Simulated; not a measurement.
Computed with DFT PBE, scalar-relativistic, plane waves, PAW. All cells share a 420 eV cutoff and Γ-centred k meshes spaced at most about 0.3 Å⁻¹ (about 0.25 or finer for metals, 2π included). No spin polarisation.

These are static total energies at zero pressure.

**Question.** Order these relaxed structures of Si₃S₂ by energy, lowest first, with the energy over the lowest of them.
A.

Space group R-3m:H (No. 166). a = 3.462 Å, b = 3.462 Å, c = 27.358 Å, α = 90.00°, β = 90.00°, γ = 120.00°
| atom | site | symmetry | x | y | z |
| --- | --- | --- | --- | --- | --- |
| Si | 3a | -3m | 0.0000 | 0.0000 | 0.0000 |
| Si | 6c | 3m | 0.3333 | 0.6667 | 0.8533 |
| S | 6c | 3m | 0.6667 | 0.3333 | 0.7142 |

B.

Space group P-3m1 (No. 164). a = 4.250 Å, b = 4.250 Å, c = 5.494 Å, α = 90.00°, β = 90.00°, γ = 120.00°
```tsv
atom	site	symmetry	x	y	z
Si	1a	-3m.	0.0000	0.0000	0.0000
Si	2d	3m.	0.3333	0.6667	0.7734
S	2d	3m.	0.3333	0.6667	0.3549
```

C.

Space group P-6m2 (No. 187). a = 4.527 Å, b = 4.527 Å, c = 4.961 Å, α = 90.00°, β = 90.00°, γ = 120.00°
```tsv
atom	site	symmetry	x	y	z
Si	2g	3m.	0.0000	0.0000	0.7519
Si	1e	-6m2	0.6667	0.3333	0.0000
S	1f	-6m2	0.6667	0.3333	0.5000
S	1c	-6m2	0.3333	0.6667	0.0000
```

**Answer.** A (0 meV/atom), B (347 meV/atom), C (434 meV/atom). Counting S atoms around Si (those within 1.25 times the shortest such distance or 1.15 times the sum of covalent radii; a plus sign parts nearer from farther groups; the shortest distance is added where it exceeds 1.18 times the sum of covalent radii; a slash parts the counts of unlike sites): A has Si 3 from 3.4 Å/6; B has Si 1+3/6 from 3.1 Å; C has Si 5/6 from 2.9 Å. A holds Si–Si nets (shortest 2.28 Å); C holds Si–Si chains (shortest 2.46 Å) (bonds between like non-metal atoms; other contacts aren't counted). All come from invented guesses. The lowest form computed isn't among them: it has space group P-1 (No. 2), 19.2 Å³/atom and lies 100 meV/atom below the best shown. Even the lowest of the cells shown lies +0.06 eV/atom against the elements.

Weakly bound directions are ill-defined at this level, which has no dispersion term (R-3m), and this can change margins and order among such cells. Cells relaxed within their symmetry can be saddle points. Some types were kept out of the candidates beforehand, so the set may lack a known form.
